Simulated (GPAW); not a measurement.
## TiSe in GPAW: the effect of functional

TiSe:

```xyz
2
Lattice="3.2036 0.0000 0.0000 0.0000 3.2036 0.0000 0.0000 0.0000 3.2036" Properties=species:S:1:pos:R:3 pbc="T T T"
Ti    0.0000    0.0000    0.0000
Se    1.6018    1.6018    1.6018
```

The cell was built by a generator and needn't be a form met in nature.

Alike in all runs:

| Property | Result |
| --- | --- |
| Program | GPAW 26.7.0 |
| Task | relaxation of cell and atoms |
| Cutoff | 600 eV |
| Basis | pw |
| k mesh | 7 × 7 × 7 |
| Occupations | fermi-dirac, width 0.05 eV |
| Spin | no spin polarisation |

Each run relaxes the cell or the atoms first.

```tsv
functional	potentials or basis	relaxed volume (Å³/atom)
LDA	the program's PAW data sets (release 1.2.1) made for this functional	15.31
PBE	GPAW PAW data sets (gpaw-data 1.2.1)	16.44
PBEsol	PAW data sets generated in the run's folder for this functional	15.72
SCAN	GPAW PAW data sets (gpaw-data 1.2.1)	16.24
BLYP	PAW data sets generated in the run's folder for this functional	?
r2SCAN	GPAW PAW data sets (gpaw-data 1.2.1)	16.36
PW91	PAW data sets generated in the run's folder for this functional	16.44
AM05	PAW data sets generated in the run's folder for this functional	15.64
```

**Question.** What does the run with functional BLYP give?

**Answer.** Relaxed volume 17.50 Å³/atom.

Caveats: the real-space grid changes only in steps as the cell moves; the relaxation stopped at its first step, so nothing moved (some runs); the PAW data sets were made with another functional, which shifts forces and pressure a little (some runs).

Time and hardware: 8 timed runs behind this (inputs of 2 atoms) took 3.7 to 25 s of wall time each (median 12 s), on one thread of AMD EPYC 9R45 (Zen 5). Among them: PBE cell relaxation, 3.7 s; PW91 cell relaxation, 4.9 s; LDA cell relaxation, 12 s; PBEsol cell relaxation, 12 s; SCAN cell relaxation, 24 s; r2SCAN cell relaxation, 25 s. This isn't a like-for-like benchmark. The hosts were shared, so the times are rough.
